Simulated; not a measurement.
Relaxed sheet of BPH2 (a trial structure of the chair type):

```
CELL_PARAMETERS angstrom
3.21688 0.00000 0.00000
-1.60844 2.78590 0.00000
0.00000 0.00000 32.00000
ATOMIC_POSITIONS crystal
B 0.33333 0.66667 0.50869
P 0.66667 0.33333 0.49112
H 0.33333 0.66667 0.54649
H 0.66667 0.33333 0.44652
```

These are results of DFT PBE+D3(BJ), scalar-relativistic, plane waves, PAW, not measurements. Cutoff 420 eV; k points 9×9×1 on the computed 4-atom cell (Γ-centred); Gaussian smearing, width 0.02 eV; no spin polarisation. The sheet is isolated along c (Coulomb cut-off).

Atoms relax at each strain; stress is positive in compression. Unstrained: gap 3.63 eV, thickness 3.199 Å.

Q: How does it respond to strain along x (y held) of -2, +2, +5 %?

A:
```json
{"strain (%)": "-2", "ΔE (meV/cell)": "12.7", "σxx (N/m)": "2.31", "σyy (N/m)": "0.35", "gap": "3.41 eV", "thickness (Å)": "3.206"}
{"strain (%)": "+2", "ΔE (meV/cell)": "11.7", "σxx (N/m)": "-2.05", "σyy (N/m)": "-0.31", "gap": "3.35 eV", "thickness (Å)": "3.193"}
{"strain (%)": "+5", "ΔE (meV/cell)": "69.1", "σxx (N/m)": "-4.70", "σyy (N/m)": "-0.73", "gap": "2.96 eV", "thickness (Å)": "3.184"}
```

An odd mesh misses points on the zone edge, so a gap read on it can be too wide.

Wall times with 4 atoms in the input, where recorded: PBE+D3(BJ) cell relaxation, 10 s; PBE+D3(BJ) relaxation (3 runs), 35 to 45 s each. They ran on one thread (processor not recorded). The times give a sense of scale, and aren't a controlled comparison. The program was a development build.
